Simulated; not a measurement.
Method: DFT PBE, scalar-relativistic, plane waves, PAW. Settings: cutoff 420 eV, Γ-centred meshes spaced at most about 0.3 Å⁻¹ (2π included), Gaussian smearing. No spin polarisation in the final relaxations.

These are static total energies at zero pressure. All come from trial cells, and lower structures may exist.

Problem. Order these relaxed structures of ZrTi₃O₈ by energy, lowest first, with the energy over the lowest of them.
A.

```cif
data_structure
_symmetry_space_group_name_H-M 'C2'
_symmetry_Int_Tables_number 5
_cell_length_a 5.4775
_cell_length_b 5.4789
_cell_length_c 9.9365
_cell_angle_alpha 90.000
_cell_angle_beta 90.078
_cell_angle_gamma 90.000
_cell_volume 298.20
loop_
_atom_site_label
_atom_site_type_symbol
_atom_site_symmetry_multiplicity
_atom_site_Wyckoff_symbol
_atom_site_fract_x
_atom_site_fract_y
_atom_site_fract_z
_atom_site_occupancy
Zr1 Zr 2 a 0.50000 0.12726 0.00000 1
Ti1 Ti 4 c 0.23432 0.86100 0.73571 1
Ti2 Ti 2 b 0.50000 0.63692 0.50000 1
O1 O 4 c 0.50125 0.12809 0.77782 1
O2 O 4 c 0.50082 0.62661 0.30094 1
O3 O 4 c 0.75034 0.87767 0.06172 1
O4 O 4 c 0.24830 0.87477 0.53799 1
```

B.

```cif
data_structure
_symmetry_space_group_name_H-M 'P-4m2'
_symmetry_Int_Tables_number 115
_cell_length_a 3.4520
_cell_length_b 3.4520
_cell_length_c 10.6004
_cell_angle_alpha 90.000
_cell_angle_beta 90.000
_cell_angle_gamma 90.000
_cell_volume 126.32
loop_
_atom_site_label
_atom_site_type_symbol
_atom_site_symmetry_multiplicity
_atom_site_Wyckoff_symbol
_atom_site_fract_x
_atom_site_fract_y
_atom_site_fract_z
_atom_site_occupancy
Zr1 Zr 1 b 0.50000 0.50000 0.00000 1
Ti1 Ti 2 e 0.00000 0.00000 0.74563 1
Ti2 Ti 1 c 0.50000 0.50000 0.50000 1
O1 O 2 g 0.00000 0.50000 0.82628 1
O2 O 2 g 0.00000 0.50000 0.33390 1
O3 O 2 g 0.00000 0.50000 0.09432 1
O4 O 2 g 0.00000 0.50000 0.57888 1
```

Solution. A (0 meV/atom), B (134 meV/atom). Forms: A Zr and Ti ordered on anatase sites, C2; B Zr and Ti ordered on fluorite sites, P-4m2. Counting O atoms around Ti and Zr (those within 1.25 times the shortest such distance or 1.15 times the sum of covalent radii; a plus sign parts nearer from farther groups): A has Zr 6, Ti 6; B has Zr 4+4, Ti 4+4.

Cells relaxed within their symmetry can be saddle points. The C2 cell of ZrTi3O8 came from shaking the P-4m2 one. Some structure types and database cells were kept out of the candidates from the start, so a known form may be missing.

Timing: of two of the runs behind this (PBE cell relaxation; inputs of 12 atoms), the shorter needed 20 s of wall time and the longer 55 s, on 4 threads of Intel Xeon 6975P-C (Granite Rapids). Launch command: `dft run input.yaml --threads 4 --pin off --max-ram 8192MiB --backend cpu --events-out ev --progress --plain --runs-dir out`. The hosts were shared, so the times are rough. The program was a development build.
